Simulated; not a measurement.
CdI2 (1T monolayer) at its r2SCAN geometry, run at 4 levels of theory. Values at 0 K without nuclear motion; spin polarisation is off, and the phase may be a hypothetical one.

The LDA input:
```yaml
crystal:
  lattice:
    - [4.2899503741, 0.0, 0.0]
    - [-2.1449751871, 3.715206005, 0.0]
    - [0.0, 0.0, 30.5732622136]
  atoms:
    - { symbol: Cd, position: [0.0, 0.0, 0.2943748671] }
    - { symbol: I, position: [0.3333333333, 0.6666666667, 0.3504405986] }
    - { symbol: I, position: [0.6666666667, 0.3333333333, 0.2383091355] }
  periodic: [true, true, false]
kpoints:
  mp_grid: { grid: [12, 12, 1] }
  band_path:
    path:
      - [0.0, 0.0, 0.0]
      - [0.5, 0.0, 0.0]
      - [0.3333333333, 0.3333333333, 0.0]
      - [-0.09375, 0.0, 0.0]
      - [0.0, 0.5, 0.0]
    npoints: 1
hamiltonian:
  xc: lda
scf:
  occupations: { method: fixed }
  n_extra_bands: 4
output:
  forces: true
  stress: true
  eigenvalues: true
```

Main results, then, where recorded, the levels near the gap in eV from the Fermi energy (columns number the bands from 0), one row a point of the path (Γ, M, K, Γ–M (0.19), M):
```
Crystal: 3 atoms, lattice volume = 487.278 Å³
Symmetry: 12 space group operations
Space group: P-3m1 (ITA 164)
```
```
Basis set: ecut = 420 eV, 9505 PW (Γ)
k-points: 19 of 144
SCF converged after 7 iterations
Free energy (F): -22831.028630 eV
Fermi energy:    -6.557291 eV
--- Forces (eV/Å), atoms counted from 1 ---
  atom   1  Cd      0.00000      0.00000      0.00000
  atom   2  I       0.00000      0.00000    -0.40388
  atom   3  I       0.00000      0.00000      0.40388
--- 2D stress c σ (N/m, compression-positive) ---
       -1.890313       0.000000       0.000000
        0.000000      -1.890313       0.000000
        0.000000       0.000000       0.000000
  P = ½ c Tr σ = -1.8903 N/m
```
```tsv
band_22	band_23	band_24	band_25	band_26	band_27	band_28	band_29
-0.780	-0.288	-0.288	-0.009	-0.009	2.643	4.315	6.123
-2.797	-1.445	-1.310	-0.418	-0.191	2.325	4.984	6.269
-2.259	-2.259	-1.953	-0.549	-0.549	2.984	6.085	6.085
-0.765	-0.641	-0.414	-0.260	0.000	2.901	4.667	5.714
-2.797	-1.445	-1.310	-0.418	-0.191	2.325	4.984	6.269
```

With LDA the valence top lies at Γ–M (0.19 of the way from Γ) and the conduction bottom at M, 2.33 eV higher; the smallest vertical gap, at M, is 2.52 eV.

Problem. Another run on the same cell gave
```
Basis set: ecut = 500 eV, 12345 PW (Γ)
k-points: 19 of 144
SCF converged after 7 iterations
Free energy (F): -23326.368150 eV
Fermi energy:    -6.700639 eV
--- Forces (eV/Å), atoms counted from 1 ---
  atom   1  Cd      0.00000      0.00000      0.00000
  atom   2  I       0.00000      0.00000    -0.00322
  atom   3  I       0.00000      0.00000      0.00322
--- 2D stress c σ (N/m, compression-positive) ---
       -0.026388       0.000000       0.000000
        0.000000      -0.026388       0.000000
        0.000000       0.000000       0.000000
  P = ½ c Tr σ = -0.0264 N/m
```
```tsv
band_22	band_23	band_24	band_25	band_26	band_27	band_28	band_29
-0.768	-0.277	-0.277	-0.012	-0.012	3.459	5.168	6.681
-2.781	-1.430	-1.304	-0.420	-0.188	2.948	5.761	6.919
-2.251	-2.251	-1.927	-0.545	-0.545	3.589	6.840	6.840
-0.754	-0.617	-0.406	-0.241	0.001	3.674	5.507	6.440
-2.781	-1.430	-1.304	-0.420	-0.188	2.948	5.761	6.919
```
Which level of theory and mesh gave it?

Solution. It is r2SCAN, on 12×12×1; the blocks that differ from the first input, but for the band path:
```yaml
hamiltonian:
  xc: r2scan
```
The r2SCAN gap is indirect, 2.95 eV (Γ–M (0.19 of the way from Γ) to M), below the direct gap of 3.14 eV at M. The mean stress is close to zero (-0.03 N/m).

Problem. Another run on the same cell gave
```
Basis set: ecut = 500 eV, 12345 PW (Γ)
k-points: 7 of 36
hybrid outer 1: dexx = +5.773e-4 eV, tail = 8.53e-7 eV
hybrid outer 2: dexx = +5.821e-9 eV, tail = 6.96e-10 eV, Δε = 3.98e-4 eV, ΔF = 3.27e-5 eV/Å
hybrid SCF converged: 2 outer / 10 inner (+4 warm-up)
Free energy (F): -23326.396731 eV
Fermi energy:    -7.080828 eV
--- Forces (eV/Å), atoms counted from 1 ---
  atom   1  Cd      0.00000      0.00000      0.00000
  atom   2  I       0.00000      0.00000    -0.04432
  atom   3  I       0.00000      0.00000      0.04432
--- 2D stress c σ (N/m, compression-positive) ---
       -0.150379       0.000000       0.000000
        0.000000      -0.150379       0.000000
        0.000000       0.000000       0.000000
  P = ½ c Tr σ = -0.1504 N/m
```
```tsv
band_22	band_23	band_24	band_25	band_26	band_27	band_28	band_29
-0.781	-0.266	-0.266	-0.001	-0.001	4.059	5.737	7.109
-2.870	-1.467	-1.332	-0.432	-0.184	3.558	6.343	7.497
-2.324	-2.324	-1.980	-0.558	-0.558	4.229	7.450	7.450
-0.767	-0.619	-0.401	-0.235	0.015	4.286	6.085	6.996
-2.870	-1.467	-1.332	-0.432	-0.184	3.558	6.343	7.497
```
Which level of theory and mesh gave it?

Solution. It is r2SCANh, judged by the exchange loop and the size of the gap (a near hybrid could fit too), on 6×6×1; the blocks that differ from the first input, but for the band path:
```yaml
kpoints:
  mp_grid: { grid: [6, 6, 1] }
hamiltonian:
  xc: r2scanh
```
r2SCANh gives an indirect gap of 3.54 eV, from Γ–M (0.19 of the way from Γ) to M; the least direct gap is 3.74 eV at M. The mean stress, -0.2 N/m, is small, and the program warns that its thresholds are loose for a hybrid's stress.

HSE06. Against the first input these blocks differ (the band path and keys that only write files left aside):
```yaml
kpoints:
  mp_grid: { grid: [6, 6, 1] }
hamiltonian:
  xc: hse06
```

```
Basis set: ecut = 420 eV, 9505 PW (Γ)
k-points: 7 of 36
Exchange kernel: α = 0.2500, screened, ω = 0.2079 Å⁻¹, Wigner–Seitz truncation, v(0) = 1046.8807 eV·Å³, q-mesh 6×6×1
hybrid outer 1: dexx = +1.316e-2 eV, tail = 4.64e-5 eV
hybrid outer 2: dexx = +4.911e-7 eV, tail = 3.32e-8 eV, Δε = 2.85e-3 eV, ΔF = 6.02e-3 eV/Å
hybrid SCF converged: 2 outer / 13 inner (+3 warm-up)
Free energy (F): -23295.285971 eV
Fermi energy:    -7.044140 eV
--- Forces (eV/Å), atoms counted from 1 ---
  atom   1  Cd      0.00000      0.00000      0.00000
  atom   2  I       0.00000      0.00000    -0.04864
  atom   3  I       0.00000      0.00000      0.04864
--- 2D stress c σ (N/m, compression-positive) ---
       -0.040956       0.000000       0.000000
        0.000000      -0.040956       0.000000
        0.000000       0.000000       0.000000
  P = ½ c Tr σ = -0.0410 N/m
```
```tsv
band_22	band_23	band_24	band_25	band_26	band_27	band_28	band_29
-0.793	-0.271	-0.271	-0.003	-0.003	3.890	5.495	6.747
-2.950	-1.511	-1.368	-0.446	-0.190	3.479	6.129	7.310
-2.389	-2.389	-2.034	-0.573	-0.573	4.171	7.233	7.233
-0.780	-0.634	-0.410	-0.243	0.014	4.138	5.848	6.699
-2.950	-1.511	-1.368	-0.446	-0.190	3.479	6.129	7.310
```

The HSE06 gap is indirect, 3.47 eV (Γ–M (0.19 of the way from Γ) to M), below the direct gap of 3.67 eV at M. The mean stress, 0.0 N/m, is small, and the program warns that its thresholds are loose for a hybrid's stress.

Small level splittings and stresses of the hybrids carry the error of their coarser meshes.

Totals of different functionals can't be compared.

No spin-orbit coupling is included; it can move band edges with weight on the heavy atoms by tenths of an eV.

The meshes of the hybrids are coarse, so their gaps aren't converged to the digits shown.

Time and hardware: 7 timed runs behind this (inputs of 3 atoms) took 8.4 to 98 s of wall time each (median 21 s), on 2 threads of AMD EPYC 7R13 (Zen 3), plus one NVIDIA H100 GPU for 4 of the runs. Among them: LDA single point, 8.4 s on 2 threads; r2SCAN single point, 20 s on 2 threads; r2SCAN relaxation, 21 s on one NVIDIA H100 GPU, with 2 threads; HSE06 single point, 44 s on one NVIDIA H100 GPU, with 2 threads; r2SCANh single point, 98 s on one NVIDIA H100 GPU, with 2 threads. The times give a sense of scale, and aren't a controlled comparison. The hosts were shared with other jobs. The program was a development build.
